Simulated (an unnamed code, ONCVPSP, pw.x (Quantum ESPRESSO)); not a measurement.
# pw.x on bcc Tc: one setting changed

Potential: optimised norm-conserving Vanderbilt (ONCV), ONCVPSP 4.0.1.1 (patched build), PBE; core [Ar] 3d10, reference 4s2 4p6 4d5 5s2; waves: 4s+5s: rc 1.95 bohr, ncon 4, nbas 8, qcut 5 1/bohr, 2 projectors; 4p: rc 1.55 bohr, ncon 3, nbas 8, qcut 10.7 1/bohr, 2 projectors, debl 1.5 Ha; 4d: rc 1.55 bohr, ncon 5, nbas 10, qcut 11.5 1/bohr, local; local part: the d channel; core correction: none. In the p channel the program set the typed energies aside and used -1.666, 0.250 Ha.

The reference run (k-mesh 15³, cutoffs 95/380 Ry, Fermi–Dirac 0.01 Ry, mixing_beta 0.4, conv_thr 1e-9, no spin) gives 0.88 GPa at 14.631 Å³/atom, where all-electron LAPW gives 0.42 GPa. This run, with its own iteration cap, changes degauss to 1e-05, a wrong or extreme entry chosen on purpose.

```
&control
  calculation='scf', prefix='x', pseudo_dir='./', outdir='./tmp', tstress=.true., disk_io='none'
/
&system
  ibrav=0, nat=1, ntyp=1, ecutwfc=95, ecutrho=380, nbnd=15,
  occupations='smearing', smearing='fd', degauss=1e-05
/
&electrons
  conv_thr=1e-09, mixing_beta=0.4, electron_maxstep=70
/
ATOMIC_SPECIES
Tc 1.0 Tc.UPF
CELL_PARAMETERS angstrom
  -1.54077068 1.54077068 1.54077068
  1.54077068 -1.54077068 1.54077068
  1.54077068 1.54077068 -1.54077068
ATOMIC_POSITIONS crystal
Tc 0.0000 0.0000 0.0000
K_POINTS automatic
15 15 15 0 0 0
```

```bash
pw.x < Tc.scf.in > Tc.scf.out
```

Problem. How does the run end?

Solution. It converges in 7 iterations; the free energy moves by +48.2 meV/atom and the pressure by -0.62 GPa. With next to no smearing the run approaches the zero-width result on this mesh, which converges more slowly with k-points.

```
Message from routine setup:
     using ibrav=0 with symmetry is DISCOURAGED, use correct ibrav instead
     lattice parameter (alat)  =       5.0431  a.u.
     unit-cell volume          =      98.7349 (a.u.)^3
     number of electrons       =        15.00
     number of Kohn-Sham states=           15
     kinetic-energy cutoff     =      95.0000  Ry
     charge density cutoff     =     380.0000  Ry
     scf convergence threshold =      1.0E-09
     Exchange-correlation= PBE
     number of k points=   120  Fermi-Dirac smearing, width (Ry)=  0.0000
     iteration #  1     ecut=    95.00 Ry     beta= 0.40
     total energy              =    -162.68855933 Ry
     estimated scf accuracy    <       0.03663879 Ry
     iteration #  2     ecut=    95.00 Ry     beta= 0.40
     total energy              =    -162.69272909 Ry
     estimated scf accuracy    <       0.00233788 Ry
     iteration #  3     ecut=    95.00 Ry     beta= 0.40
     total energy              =    -162.69293939 Ry
     estimated scf accuracy    <       0.00039157 Ry
     iteration #  4     ecut=    95.00 Ry     beta= 0.40
     total energy              =    -162.69294578 Ry
     estimated scf accuracy    <       0.00000176 Ry
     iteration #  5     ecut=    95.00 Ry     beta= 0.40
     total energy              =    -162.69294631 Ry
     estimated scf accuracy    <       0.00000009 Ry
     iteration #  6     ecut=    95.00 Ry     beta= 0.40
     total energy              =    -162.69294631 Ry
     estimated scf accuracy    <          1.5E-09 Ry
     iteration #  7     ecut=    95.00 Ry     beta= 0.40
     the Fermi energy is    22.4835 ev
!    total energy              =    -162.69294631 Ry
     estimated scf accuracy    <          1.3E-10 Ry
     smearing contrib. (-TS)   =      -0.00000010 Ry
     The total energy is F=E-TS. E is the sum of the following terms:
     one-electron contribution =     -27.60457449 Ry
     hartree contribution      =      23.38935392 Ry
     xc contribution           =     -17.86469603 Ry
     ewald contribution        =    -140.61302961 Ry
     convergence has been achieved in   7 iterations
          total   stress  (Ry/bohr**3)                   (kbar)     P=        2.62
     Message from routine punch:
     Nothing written, as per user request (disk_io='none')
```

The run took about 31 s on one core of a shared host (Neoverse-N1, 64 threads, 124 GiB, load 56).

Quantum ESPRESSO was version 7.5.
